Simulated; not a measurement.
Two states of TiNiF6

```
Ni F Ti
1.0
     4.95325    0.00000    0.00000
    -2.47663    4.28964    0.00000
    -2.47663    1.42988    4.36860
Ni F Ti
1 6 1
Direct
  0.50000 0.50000 0.50000
  0.42100 0.98100 0.24900
  0.01900 0.19100 0.24900
  0.80900 0.57900 0.24900
  0.57900 0.01900 0.75100
  0.98100 0.80900 0.75100
  0.19100 0.42100 0.75100
  0.00000 0.00000 0.00000
```

Single point with r2SCAN. Cutoff 500 eV, PAW datasets, 5×5×5 Γ-centred k mesh, fermi-dirac filling (width 0.0147 eV).

State A: Ni1 down (collinear spin). State B: no moments (no spin polarisation).

**Question.** Compare the two self-consistent states.

**Answer.** State A is lower by 274.1 meV an atom at zero smearing; in free energy at this smearing B lies +273.1 meV an atom from A.

| state | free energy (meV/atom) | largest moment in a small sphere (μB) | net moment (μB/cell) | gap on mesh (eV) | pressure (GPa) | largest force (eV/Å) |
| --- | --- | --- | --- | --- | --- | --- |
| A | 0.0 | 1.79 | 2.00 | 3.02 | -6.9 | 1.55 |
| B | 273.1 | 0.00 | 0.00 | metal | -7.0 | 1.54 |

Origin: a known structure type with other elements, at an estimated volume, so it need not be a known compound. Caveats: an odd or shifted mesh can miss the band edges, so this level's true gap may be smaller; atoms or cell far from equilibrium; gaps of Fe, Co and Ni magnets come out low on these datasets; correlation that this level lacks may open a gap in such a compound; the k mesh is coarse if the cell is a metal.

Of two timed runs behind this (inputs of 8 atoms), the shorter took 94 s of wall time and the longer 4.9 min, on one thread (processor not recorded). The program was a development build.
